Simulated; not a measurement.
**Two runs on YbI2**

The structure comes from a relaxation in the same program, started in the fluorite type, and has space group Fm-3m. Whether it is a known phase or the ground state wasn't checked.

First run: DFT, PBE, PAW with the program's default frozen-core files, scalar-relativistic.

Command: `dft run input.yaml --threads 1 --pin off --max-ram 3072MiB --backend cpu --events-out ev --progress --plain --runs-dir out` The run took 36 s on 1 thread of Arm Neoverse V1 (shared host), peak memory 0.54 GiB.

```yaml
crystal:
  lattice:
    - [0.0, 3.8978810342, 3.8978810342]
    - [3.8978810342, 0.0, 3.8978810342]
    - [3.8978810342, 3.8978810342, 0.0]
  atoms:
    - { symbol: Yb, position: [0.0, 0.0, 0.0] }
    - { symbol: I, position: [0.25, 0.25, 0.25] }
    - { symbol: I, position: [0.75, 0.75, 0.75] }
kpoints:
  mp_grid: { grid: [9, 9, 9] }
  band_path:
    path:
      - [0.0, 0.0, 0.0]
      - [0.5, 0.0, 0.5]
      - [0.625, 0.25, 0.625]
      - [0.375, 0.375, 0.75]
      - [0.0, 0.0, 0.0]
      - [0.5, 0.5, 0.5]
      - [0.5, 0.25, 0.75]
      - [0.5, 0.0, 0.5]
    npoints: 14
scf:
  occupations: { method: fermi_dirac, width: 0.05 }
hamiltonian:
  xc: pbe
  pseudopotentials: { kind: paw }
output:
  forces: true
  stress: true
  eigenvalues: true
  efg: { contact_densities: true }
  populations: true
  bader: true
  dos: { projected: true, de: 0.2, e_range: [-14, 8] }
  write_density: true
  write_potential: true
  elf: true
  volumetric_format: npy
```

Result: converged; pressure 0.04 GPa; gap on the k mesh 0.52 eV (the mesh can miss the band edges); 10 SCF iterations.

Semilocal functionals without a Hubbard term describe localised f shells poorly; where the shell is localised, the real material differs.

No spin–orbit coupling, which matters for the heavy atoms here.

The input is then changed:

```diff
@@ -5,9 +5,9 @@
     - [3.8978810342, 3.8978810342, 0.0]
   atoms:
-    - { symbol: Yb, position: [0.0, 0.0, 0.0] }
-    - { symbol: I, position: [0.25, 0.25, 0.25] }
-    - { symbol: I, position: [0.75, 0.75, 0.75] }
+    - { symbol: Yb, position: [0.0, 0.0, 0.0], spin: 2.0 }
+    - { symbol: I, position: [0.25, 0.25, 0.25], spin: 3.0 }
+    - { symbol: I, position: [0.75, 0.75, 0.75], spin: 1.0 }
 kpoints:
-  mp_grid: { grid: [9, 9, 9] }
+  mp_grid: { grid: [6, 6, 6] }
   band_path:
     path:
@@ -24,5 +24,5 @@
   occupations: { method: fermi_dirac, width: 0.05 }
 hamiltonian:
-  xc: pbe
+  xc: pbesol
   pseudopotentials: { kind: paw }
 output:
@@ -32,9 +32,5 @@
   efg: { contact_densities: true }
   populations: true
-  bader: true
-  dos: { projected: true, de: 0.2, e_range: [-14, 8] }
-  write_density: true
-  write_potential: true
-  elf: true
-  volumetric_format: npy
+magnetization:
+  spin_polarized: true
```

Problem. Predict the outcome of the changed run.

Solution. It converged; pressure -1.70 GPa; moment 0.00 μB; 13 SCF iterations.

The results part of its log:

```
SCF 1 converged in 13 iterations: F = -28545.062825 eV  dr2 = 6.13e-8
  greatest PAW one-centre occupation: 0.999 electrons in one spin orbital (limit 2), on the I atom at site 1 (counted from 0), in its partial waves of l = 2
WARN: the starting moments were not kept: the SCF closed with an absolute magnetisation of 1.2e-6 μB, where they sum to 6 μB in size (3 sites). That is at most 0.1 of that sum. Measured as dr2_m measures the in/out step, that magnetisation stands 9.0e-14 eV from none, at or under the dr2_threshold of 1.0e-7 eV: it is no larger than a step whose dr2_m would equal this threshold. The system may hold no moment; this SCF shows only that its start led to no more than that. To try another start: raise the starting moments (crystal.atoms[].spin, magnetization.per_species, magnetization.initial_magnetization, or on a non-collinear deck that types none of these the spinor_matrix: blocks that start its atoms; where the total moment is fixed, keep their sum and leave initial_magnetization as it is; typed ones take the place of any that the run laid by itself, positive ones on a crystal's lanthanoids without a Hubbard term where scf.initial_density.shell_occupations: [] is typed) or, if the notice of its spin-set hold's release reads "site moments contracting" or "site moments show no strong build", lengthen the hold (scf.mixing.spin_hold: { on: { confirm: 4 } }). Each may lead to a state that holds a moment. A second SCF, from the converged charge density, with the starting moments and any scf.initial_density.shell_occupations laid on it anew, would have followed, and was not run: the deck does not ask for one (magnetization.retry_lost_moments is false, the default). To let it run, set magnetization.retry_lost_moments: true and run the deck again, where that key's refused combinations let it; where memory then withholds it, that run's warning says so.
NSCF: frozen V_eff on 99 k-points
SCF converged after 13 iterations
Magnetization: -0.0000 μB (29.0000 up, 29.0000 down)
Absolute magnetization: 0.0000 μB (∫|ρ↑−ρ↓|, with the PAW one-centre terms)
Spin contamination: 0.0000 ħ² per cell (⟨S²⟩ above its minimum at these occupations)
Per-site moments (μB) at R_I (Å): [(-7.122243872998577e-8, 1.3924613985755385), (1.5991654036978935e-7, 1.3924613985755387), (1.623628322195261e-7, 1.3924613985755385)]
Free energy (F): -28545.062825 eV
Harris-Foulkes:  -28545.062825 eV  (|F-HF|=1.47e-8)
Internal energy: -28545.060199 eV  (E = F + TS)
E sigma→0 (E₀):  -28545.061512 eV
Entropy (-TS):   -0.002626 eV (-0.875 meV/atom)
Fermi energy:    8.706583 eV
--- Per-component energies (eV) ---
  E_band       = -783.450904
  E_kinetic    = 726.877880
  E_local      = -11002.441434  (includes V_loc(G=0)·N_el)
  E_nonlocal   = 394.479315
  E_hartree    = 5144.303354
  E_xc         = -413.414500
  E_vxc        = -455.737167  (∫ρ·V_xc dr)
  E_paw        = -16719.918674  (= ΣΔE_a)
  E_vpaw       = -735.208648  (= ΣTr[D̂ρ^β])
  E_aug_tail   = 0.000064  (compensation charges beyond the density's cutoff)
  E_ewald      = -6676.899683
  E_core_change = 1.953478  (= ΣΔE_core)
  E_smearing   = -0.002626  (= −TS)
  E_closure    = 0.000000  (closes the sum)
  Σ components = -28545.062825   (vs F -28545.062825, Δ=0.00e0)
--- Forces (eV/Å), atoms counted from 1 ---
  atom   1  Yb     0.00000000    -0.00000000     0.00000000
  atom   2  I      0.00000000    -0.00000000    -0.00000000
  atom   3  I     -0.00000000     0.00000000    -0.00000000
  max |Σ_I F_I| component: 1.73e-18 eV/Å
--- Stress (GPa, compression-positive) ---
       -1.701005      -0.000000      -0.000000
        0.000000      -1.701005       0.000000
       -0.000000       0.000000      -1.701005
  P = ⅓ Tr σ = -1.7010 GPa (-17.010 kbar)
--- PAW observables at the nuclei: V_zz in 10²¹ V/m², potentials from the cell's mean, atoms counted from 1 ---
  atom   1  Yb V_zz =    -0.000000   η = 0.0000   by run symmetry: forbidden
            electrostatic potential = -13557.279046 V   contact ρ = 6420630.502851 e/Å³   contact ρ_s (e/Å³): all electrons -0.000034, valence -0.000033
  atom   2  I  V_zz =    -0.000000   η = 0.0000   by run symmetry: forbidden
            electrostatic potential = -8888.065747 V   contact ρ = 1601676.863506 e/Å³   contact ρ_s (e/Å³): all electrons +0.000002, valence +0.000001
  atom   3  I  V_zz =    +0.000000   η = 0.0000   by run symmetry: forbidden
            electrostatic potential = -8888.065748 V   contact ρ = 1601676.863499 e/Å³   contact ρ_s (e/Å³): all electrons -0.000002, valence +0.000001
--- Band table (eV; the first three rows and the last of 32) ---
  k-point 0 ↑: bands = ["-43.4019", "-37.5166", "-37.5166", "-37.5166", "-37.5163", "-37.5163", "-37.5157", "-37.5157", "-37.5157", "-37.5130", "-37.5130", "-15.9064", "-15.9064", "-15.9064", "-5.8767", "-4.7122", "3.6873", "3.6873", "3.6873", "5.7233", "5.7233", "5.7233", "8.2939", "8.2939", "8.2939", "8.3122", "8.3322", "8.3322", "8.3322", "9.0289", "10.0458", "10.0458", "11.3261", "11.3261", "11.3261", "13.3338", "13.3338", "13.3338", "14.1425"]
  k-point 1 ↑: bands = ["-43.4019", "-37.5165", "-37.5165", "-37.5165", "-37.5161", "-37.5161", "-37.5158", "-37.5158", "-37.5157", "-37.5132", "-37.5132", "-15.9088", "-15.9067", "-15.9067", "-5.7910", "-4.7958", "3.7788", "3.7788", "3.8242", "5.2193", "5.4899", "5.4899", "8.2911", "8.2911", "8.2941", "8.3033", "8.3159", "8.3210", "8.3210", "9.7667", "10.2970", "10.2970", "10.8700", "11.5818", "11.5818", "13.3357", "13.3357", "13.5311", "15.2158"]
  k-point 2 ↑: bands = ["-43.4019", "-37.5164", "-37.5164", "-37.5163", "-37.5159", "-37.5159", "-37.5159", "-37.5155", "-37.5155", "-37.5138", "-37.5138", "-15.9135", "-15.9073", "-15.9073", "-5.5689", "-5.0071", "4.0164", "4.0354", "4.0354", "4.5537", "5.0020", "5.0020", "8.2790", "8.2851", "8.2851", "8.2944", "8.3146", "8.3146", "8.3219", "10.5701", "10.5701", "10.6455", "11.1205", "12.3599", "12.3599", "13.2736", "13.4535", "13.4535", "15.8946"]
  k-point 15 ↓: bands = ["-43.4019", "-37.5165", "-37.5162", "-37.5161", "-37.5161", "-37.5160", "-37.5159", "-37.5158", "-37.5153", "-37.5140", "-37.5134", "-15.9148", "-15.9110", "-15.9091", "-5.3207", "-5.1739", "2.7171", "3.3149", "4.0108", "5.1077", "5.9027", "6.2664", "8.2786", "8.2806", "8.2832", "8.2889", "8.2916", "8.2990", "8.3721", "9.4798", "10.9001", "11.2239", "11.3683", "12.0376", "12.2409", "13.2100", "13.9655", "14.3358", "14.4546"]
--- Löwdin populations: 3 sites ---
  site symbol       q [e]    m [muB]
     0     Yb     23.7548    -0.0000
     1      I     17.0765     0.0000
     2      I     17.0765     0.0000
  spilling = 0.001589 (of n_electrons = 58.000000)
```
